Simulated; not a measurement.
Below is a relaxed structure of Ga2AsN. The cell was found from a structure generator's guess, not taken from experiment.

Theory: DFT PBE, scalar-relativistic, plane waves, PAW. Cutoff 420 eV, Γ-centred mesh, Gaussian smearing, no spin polarisation.

```
Ga As N
1.0
     1.81571    1.04830    6.08805
    -1.81571    1.04830    6.08805
     0.00000   -2.09660    6.08805
Ga As N
2 1 1
Direct
  0.98659 0.98659 0.98659
  0.51649 0.51649 0.51649
  0.12279 0.12279 0.12279
  0.62413 0.62413 0.62413
```

Formation energies are uncorrected and refer to the elements' standard structures at the same level (N₂ as a molecule).

Question: Find its symmetry and describe it.

Answer: R3m (No. 160), with As and N ordered on zinc blende sites. Conventional cell: a = 3.631 Å, c = 18.264 Å. Ga on its first site is surrounded by 3 N at 2.16 Å and 1 As at 2.49 Å; around Ga on its second site lie 1 N at 1.97 Å and 3 As at 2.37 Å; As has 4 Ga at 2.37–2.49 Å; N has 1 Ga at 1.97 Å and 3 Ga at 2.16 Å.

Question: How far does it lie from the elements in energy?

Answer: −0.04 eV/atom.

Question: Is it a metal?

Answer: Yes, bands cross the Fermi level on the 12×12×12 mesh, though with few states there, as in a semimetal.

The last run used a 12×12×12 mesh for its 4-atom cell and Gaussian smearing of 0.10 eV. The zero gap may come from the functional, which often closes small gaps. The reference form of As is held partly by dispersion forces, which this level lacks. A structure relaxed within its symmetry needn't be a true minimum. Another cell of Ga2AsN relaxed alike, in P-4m2, lies 34 meV/atom lower, so this cell isn't the stable form at this level.

Wall time of the runs with 4 atoms in the input, where recorded: PBE single point, 4.5 s; PBE cell relaxation (3 runs), 27 to 96 s each. They ran on one thread of Intel Xeon Platinum 8488C (Sapphire Rapids). Launch command: `dft run input.yaml --threads 1 --pin off --max-ram 2560MiB --backend cpu --events-out ev --progress --plain --runs-dir out`. This isn't a like-for-like benchmark. The hosts were shared with other jobs. The program was a development build.
